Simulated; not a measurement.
input.yaml

```yaml
crystal:
  lattice:
    - [3.24458322, 0.0, 0.0]
    - [-1.62229161, 2.8098914932, 0.0]
    - [0.0, 0.0, 5.1573641137]
  atoms:
    - { symbol: Zr, position: [0.3333333333, 0.6666666667, 0.25] }
    - { symbol: Zr, position: [0.6666666667, 0.3333333333, 0.75] }
hamiltonian:
  xc: r2scan
  pseudopotentials:
    kind: paw
    paw:
      Zr: "pseudopotentials/Zr.paw"
basis:
  ecutwfc: 500
  fft_grid_basis: typed
kpoints:
  mp_grid: { grid: [11, 11, 6], shift: [0, 0, 0] }
magnetization:
  spin_polarized: false
scf:
  occupations: { method: gaussian, width: 0.6 }
  lower_state_search: "off"
output:
  stress: true
```

Output

```
band count auto-derived: 17 (N_el = 24.0; filled up to band 12; 16 by the electrons, moments and atoms)
Engine: dft, aarch64-unknown-linux-gnu
Pseudopotentials: kind: paw
Pseudopotential: Zr, paw, valence charge 12, recommended cutoff 500 eV (meta_gga) 
Functional definition: r2SCAN
  parameter k0 = 0.174
  parameter k1 = 0.065
  parameter a1 = 4.9479
  exchange = r2scan_x(k0 = k0, k1 = k1, a1 = a1)
  correlation = r2scan_c
Crystal: 2 atoms, lattice volume = 47.019 Å³
Basis set: ecut = 500 eV, 1177 PW (Γ), exchange–correlation on 96×96×160 points (64 copies of the dense FFT grid, shifted against one another)
Bands: 17, of which v1, the nominal top of the filled ones, is band 12 counted from 1 (11 counted from 0)
Symmetry: 24 space group operations
Space group: P63/mmc (ITA 194), of the structure as read, at distance tolerance 3.6e-5 Å
k-points: 64 of 726
Non-local potential: Zr, projectors of the file, l = 0: 3, l = 1: 2, l = 2: 2, l = 3: 2
PAW form: soft (Blöchl's): semilocal exchange-correlation on the pseudo side does not see the compensation charge
PAW frozen core: Zr, regenerated for the run's functional (the file was generated under x = pbe(κ = 0.804, μ = 0.2195149727645171), c = pbe(β = 0.06672455060314922))
PAW one-centre angular grid: Zr, 590 points (default); XC on 160 Gauss nodes
Initial density: superposition of atomic densities (neutral atoms: chi_scale 0, normalization atom), corrected by the library's trained network
Initial wavefunctions: pseudopotential atomic-orbital guess
Functional: x = r2scan, c = r2scan; τ floored in thin density (d = 2e-4 eV/Å³)
SCF iter   1: F=-8390.212616 eV  HF=-8390.162818 eV  |F-HF|=4.98e-2  |Δ(HF+E_count)|=         —  Δρ=6.23e-3  dr2=1.25e-2  dr2_τ=9.66e-3  ethr=1.77e-3  ⟨swp⟩=4.9  Hψ=4525  notcnv=0
SCF iter   2: F=-8390.218426 eV  HF=-8390.218363 eV  |F-HF|=6.28e-5  |Δ(HF+E_count)|=   5.55e-2  Δρ=4.15e-3  dr2=5.42e-3  dr2_τ=3.47e-4  ethr=5.21e-5  ⟨swp⟩=2.0  Hψ=2652  notcnv=0
SCF iter   3: F=-8390.219568 eV  HF=-8390.219466 eV  |F-HF|=1.02e-4  |Δ(HF+E_count)|=   1.10e-3  Δρ=4.96e-4  dr2=9.29e-5  dr2_τ=3.29e-5  ethr=2.26e-5  ⟨swp⟩=2.0  Hψ=1970  notcnv=0
SCF iter   4: F=-8390.219579 eV  HF=-8390.219577 eV  |F-HF|=2.02e-6  |Δ(HF+E_count)|=   1.11e-4  Δρ=1.88e-4  dr2=1.49e-5  dr2_τ=4.51e-7  ethr=3.87e-7  ⟨swp⟩=2.8  Hψ=2039  notcnv=0
SCF iter   5: F=-8390.219580 eV  HF=-8390.219580 eV  |F-HF|=5.31e-7  |Δ(HF+E_count)|=   2.82e-6  Δρ=3.36e-5  dr2=4.28e-7  dr2_τ=3.20e-8  ethr=6.19e-8  ⟨swp⟩=2.8  Hψ=1755  notcnv=0
SCF iter   6: F=-8390.219580 eV  HF=-8390.219580 eV  |F-HF|=1.80e-8  |Δ(HF+E_count)|=   5.85e-7  Δρ=8.72e-6  dr2=3.23e-8  dr2_τ=1.14e-9  ethr=4.17e-10  ⟨swp⟩=4.0  Hψ=3820  notcnv=0
SCF 1 converged in 6 iterations: F = -8390.219580 eV  dr2 = 3.23e-8
SCF converged after 6 iterations
Free energy (F): -8390.219580 eV
Harris-Foulkes:  -8390.219580 eV  (|F-HF|=1.80e-8)
Internal energy: -8389.824184 eV  (E = F + TS)
E sigma→0 (E₀):  -8390.021882 eV
Entropy (-TS):   -0.395396 eV (-197.698 meV/atom)
Fermi energy:    13.818616 eV
--- Per-component energies (eV) ---
  E_band       = -216.154494
  E_kinetic    = 663.334609
  E_local      = -1258.929526  (includes V_loc(G=0)·N_el)
  E_nonlocal   = 160.076954
  E_hartree    = 388.545531
  E_xc         = -310.139477
  E_vxc        = -420.402199  (∫ρ·V_xc dr)
  E_paw        = -5942.093737  (= ΣΔE_a)
  E_vpaw       = -162.158481  (= ΣTr[D̂ρ^β])
  E_aug_tail   = 0.000018  (compensation charges beyond the density's cutoff)
  E_vtau       = 24.832264  (kinetic-family band-sum trace: ∫τ·v_τ [+ j·A + Jᵃ·Aᵃ] dr)
  E_ewald      = -2090.289072
  E_core_change = -0.329483  (= ΣΔE_core)
  E_smearing   = -0.395396  (= −TS)
  E_closure    = -0.000000  (closes the sum)
  Σ components = -8390.219580   (vs F -8390.219580, Δ=0.00e0)
--- Stress (GPa, compression-positive) ---
        0.238374      -0.000000      -0.000000
       -0.000000       0.238374       0.000000
       -0.000000       0.000000       1.083294
  P = ⅓ Tr σ = 0.5200 GPa (5.200 kbar)
```

Launched by

```sh
dft run input.yaml --threads 2 --pin off --max-ram 5120MiB --backend cpu --events-out ev --progress --plain --runs-dir out
```

On 2 threads of Arm Neoverse V1 (shared host) this took about 3.4 s of wall time and 6.5 s of CPU time, with 0.44 GiB at the peak.
